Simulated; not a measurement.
Ba₂CoWO₆: settings compared

Input:

```yaml
crystal:
  lattice:
    - [-2.854691, 2.854691, 4.030497]
    - [2.854691, -2.854691, 4.030497]
    - [2.854691, 2.854691, -4.030497]
  atoms:
    - { symbol: W, position: [0.0, 0.0, 0.0] }
    - { symbol: Co, position: [0.5, 0.5, 0.0] }
    - { symbol: Ba, position: [0.75, 0.25, 0.5] }
    - { symbol: Ba, position: [0.25, 0.75, 0.5] }
    - { symbol: O, position: [0.24, 0.238, 0.478] }
    - { symbol: O, position: [0.238, 0.76, 0.998] }
    - { symbol: O, position: [0.76, 0.762, 0.522] }
    - { symbol: O, position: [0.762, 0.24, 0.002] }
    - { symbol: O, position: [0.236, 0.236, 0.0] }
    - { symbol: O, position: [0.764, 0.764, 0.0] }
  symmetry: { tolerance: 0.0003 }
kpoints:
  mp_grid: { grid: [5, 5, 5], shift: [0, 0, 0] }
magnetization:
  spin_polarized: false
scf:
  occupations: { method: fermi_dirac }
hamiltonian:
  pseudopotentials: { kind: paw }
  xc: pbe
total_charge: -2
basis:
  ecutwfc: 420
output:
  forces: true
  stress: true
  eigenvalues: true
```

Launch command:

```bash
dft run input.yaml --threads 1 --pin off --max-ram 2560MiB --backend cpu --events-out ev --progress --plain --runs-dir out
```

Origin of the cell: a known structure type with other elements, at an estimated volume, so it need not be a known compound.

The smearing width isn't typed, so it takes its default of 0.1 eV.

Output of this run (shortened):

```
SCF iter   1: F=—  HF=-30803.825251 eV  Δρ=4.66e-1  dr2=2.98e2
SCF iter   2: F=—  HF=-30794.620915 eV  Δρ=1.70e-1  dr2=3.71e1
SCF iter   3: F=—  HF=-30794.174857 eV  Δρ=8.13e-2  dr2=8.31e0
SCF iter   4: F=—  HF=-30794.049360 eV  Δρ=3.59e-2  dr2=1.79e0  defer=6
SCF iter   5: F=—  HF=-30794.039450 eV  Δρ=5.52e-3  dr2=2.45e-2  defer=6
[… 3 lines left out …]
SCF iter   9: F=—  HF=-30794.039047 eV  Δρ=1.47e-3  dr2=3.13e-3  defer=10  recentre
SCF iter  10: F=—  HF=-30794.038981 eV  Δρ=1.65e-4  dr2=7.75e-5  defer=10
SCF iter  11: F=—  HF=-30794.038945 eV  Δρ=2.50e-5  dr2=1.51e-6  defer=10
SCF iter  12: F=—  HF=-30794.038946 eV  Δρ=2.08e-5  dr2=5.96e-7  defer=10
SCF iter  13: F=-30794.038946 eV  HF=-30794.038946 eV  Δρ=1.93e-6  dr2=6.98e-9
SCF 1 converged in 13 iterations: F = -30794.038946 eV  dr2 = 6.98e-9
SCF converged after 13 iterations
Free energy (F): -30794.038946 eV
Harris-Foulkes:  -30794.038946 eV  (|F-HF|=2.16e-9)
Internal energy: -30793.692581 eV  (E = F + TS)
E sigma→0 (E₀):  -30793.865763 eV
Entropy (-TS):   -0.346365 eV (-34.636 meV/atom)
Fermi energy:    14.855466 eV
--- Per-component energies (eV) ---
  E_band       = -399.405160
  E_kinetic    = 2336.813574
  E_local      = -7544.903763  (includes V_loc(G=0)·N_el)
  E_nonlocal   = 884.258672
  E_hartree    = 3078.859019
  E_xc         = -1227.744535
  E_vxc        = -1310.185409  (∫ρ·V_xc dr)
  E_paw        = -21493.196748  (= ΣΔE_a)
  E_vpaw       = -923.122121  (= ΣTr[D̂ρ^β])
  E_aug_tail   = 0.014782  (compensation charges beyond the density's cutoff)
  E_ewald      = -6827.793582
  E_smearing   = -0.346365  (= −TS)
  E_deformation_potential = -42.500109  (in the stress; not in F)
  Σ components = -30794.038946   (vs F -30794.038946, Δ=0.00e0)
--- Forces (eV/Å), atoms counted from 1 ---
  atom   1  W     -0.000000     0.000000     0.000000
  atom   2  Co    -0.000000    -0.000000    -0.000000
[… 3 lines left out …]
  atom   6  O     -0.950996     0.931498     0.000000
  atom   7  O     -0.931498    -0.950996     0.000000
  atom   8  O      0.950996    -0.931498     0.000000
  atom   9  O      0.000000     0.000000     1.868953
  atom  10  O      0.000000     0.000000    -1.868953
  max |Σ_I F_I| component: 2.22e-16 eV/Å
--- Stress (GPa, compression-positive) ---
       -2.980687      -0.000000       0.000000
        0.000000      -2.980687       0.000000
        0.000000       0.000000      -0.971222
  P = ⅓ Tr σ = -2.3109 GPa (-23.109 kbar)
```

The same input was run again with these changes:

1. `scf.eigensolver.kind` default → davidson; `basis.precision` default → f64
2. `hamiltonian.hubbard` default → { sites: [{ species: Co, l: d, u_eff: 8.0 }], double_counting: fll }; `scf.convergence.dr2_threshold` default → 1.0e-11
3. `accuracy` default → low; `basis.ecutrho_ratio` default → 9

```
 run        end  SCF iterations  P (GPa)  max force component (eV/Å)  moment (μB)  ΔE(σ→0) (meV/atom)
base  converged              13        –                       1.869            –                   0
   1  converged              13        –                       1.869            –                0.00
   2  converged              28        –                       0.786            –                   –
   3  converged              13        –                       1.869            –                0.00
```

Energies are compared only where functional, datasets, charge and starting cell are the same.

Caveats of the base run: charged cell with a uniform background, whose pressure depends on convention; no spin polarisation, so a magnetic state may lie lower; no spin-orbit coupling, though heavy elements are present; the k mesh is coarse if the cell is a metal.

Time of the base run: 28 s on 1 thread of Arm Neoverse N1, with other jobs on the host, peak memory 0.51 GiB, from the program's own first density.
